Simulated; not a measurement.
Computed with DFT PBE, scalar-relativistic, plane waves, PAW. All cells share a 420 eV cutoff and Γ-centred k meshes spaced at most about 0.3 Å⁻¹ (about 0.25 or finer for metals, 2π included). No spin polarisation.

Each guess is relaxed in cell and atoms at zero pressure, on a coarse mesh first where it starts far from rest and then on a converged one. The steps can't lower the symmetry of the start, but it can rise. Energies are static (0 K, no zero-point motion).

Two unrelaxed guesses for CaSn₃N₂:

A.

Space group R-3m:H (No. 166). a = 5.826 Å, b = 5.826 Å, c = 12.763 Å, α = 90.00°, β = 90.00°, γ = 120.00°
```csv
atom,site,symmetry,x,y,z
Ca,3a,-3m,0.0000,0.0000,0.0000
Sn,9d,.2/m,0.8333,0.1667,0.1667
N,6c,3m,0.3333,0.6667,0.2944
```

B.

Space group P6/mmm (No. 191). a = 6.459 Å, b = 6.459 Å, c = 3.621 Å, α = 90.00°, β = 90.00°, γ = 120.00°
| atom | site | symmetry | x | y | z |
| --- | --- | --- | --- | --- | --- |
| Ca | 1b | 6/mmm | 0.0000 | 0.0000 | 0.5000 |
| Sn | 3f | mmm | 0.0000 | 0.5000 | 0.0000 |
| N | 2d | -6m2 | 0.3333 | 0.6667 | 0.5000 |

Problem. Which guess leads to the lower structure, and by how much?

Solution. B ends lower, by 0.48 eV/atom. A: R-3m at 20.8 Å³/atom → R-3m at 28.7 Å³/atom; B: P6/mmm at 21.8 Å³/atom → P6/mmm at 19.7 Å³/atom. Counting N atoms around Ca and Sn (those within 1.25 times the shortest such distance or 1.15 times the sum of covalent radii; a plus sign parts nearer from farther groups; the shortest distance is added where it is long for a bond), the end of A has Ca 6+2 from 3.6 Å, Sn 2 and the end of B has Ca 6 from 3.7 Å, Sn 4 from 2.5 Å. End of A. Conventional cell: a = 5.848 Å, c = 17.472 Å. Ca has 6 Sn at 3.37 Å and 6 N at 3.65 Å; Sn has 2 N at 2.28 Å, 4 Sn at 2.92 Å and 2 Ca at 3.37 Å; N is surrounded by 3 Sn at 2.28 Å and 3 Ca at 3.65 Å. End of B. Conventional cell: a = 6.331 Å, c = 3.411 Å. Around Ca lie 2 Ca at 3.41 Å, 12 Sn at 3.60 Å and 6 N at 3.66 Å; around Sn lie 4 N at 2.50 Å, 4 Sn at 3.17 Å, 2 Sn at 3.41 Å and 4 Ca at 3.60 Å; N has 6 Sn at 2.50 Å, 2 N at 3.41 Å, 3 Ca at 3.66 Å and 3 N at 3.66 Å.

Ends held by symmetry can be saddle points. Neither end is the lowest form computed: that has space group Pmmn (No. 59) and lies 0.54 eV/atom below the better end. Even the lowest of the cells shown lies +0.49 eV/atom against the elements. Some types were kept out of the candidates beforehand, so the set may lack a known form.
